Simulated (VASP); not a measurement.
Runs of VASP 6.6.1 on MnO. Symmetry: P-6m2, No. 187, hexagonal system. The conventional cell has a = 2.969 Å, b = 2.969 Å, c = 2.898 Å, α = 90.00°, β = 90.00°, γ = 120.00°. Around Mn (site symmetry -6m2) lie 6 O at 2.24 Å. O (site symmetry -6m2) has 6 Mn at 2.24 Å as nearest neighbours. Measurements of this composition are mostly on another form, of space group No. 225.

```tsv
level	spin	U	fixed moment (μB)	gap on the mesh (eV)	pressure (GPa)	moment (μB)
LDA+U	collinear, ferromagnetic start	Mn d U = 6 eV	-	0.49	(a)	5.00
LDA+U	collinear, ferromagnetic start	Mn d U = 6 eV	0	-	-20.3	0.00
LDA	non-collinear, random start, SOC	-	-	-	-19.8	4.43
LDA+U	collinear, random start	Mn d U = 6 eV	-	0.49	-4.5	5.00
LDA+U	off	Mn d U = 6 eV	-	none	-36.6	-
LDA	collinear, ferromagnetic start	-	-	none	-19.3	4.43
LDA	collinear, random start	-	-	none	(b)	4.43
```

Alike in all rows: task single point; potentials or basis VASP PAW LDA potentials, release 64 (Mn_pv, O); cell as given; k mesh 7 × 7 × 7; cutoff (eV) 520; smearing gaussian 0.05 eV.

Question: Estimate the missing entries.

Answer: (a) -4.6; (b) -19.2.

Caveats: a cell with one magnetic atom can't hold antiferromagnetic order, which such compounds often take (some runs); so large a pressure means that the cell lies far from this level's equilibrium, or that cutoff or potentials fall short (some runs); an odd mesh through Γ misses points on the zone boundary, where band edges often lie (some runs); semilocal functionals often make such compounds metallic where correlation or magnetic order opens a gap, which also shifts bond lengths (some runs); the moment is held away from its start (some runs); the total moment is fixed, so each spin has its own Fermi level (some runs); the pressure on the cell as given is tens of GPa (some runs).

A gap of «none» marks a metal or a gap under the smearing width.

Wall time of the runs with 2 atoms in the input: LDA+U single point (4 runs), 6.2 to 19 s each; LDA single point (2 runs), 14 s each; LDA single point with spin-orbit coupling, 3.5 min. They ran on one MPI rank of Intel Xeon 6975P-C (Granite Rapids). Launch command of the longest: `mpirun -np 1 vasp_ncl > vasp.out`. The times give a sense of scale, and aren't a controlled comparison. The hosts were shared with other jobs.
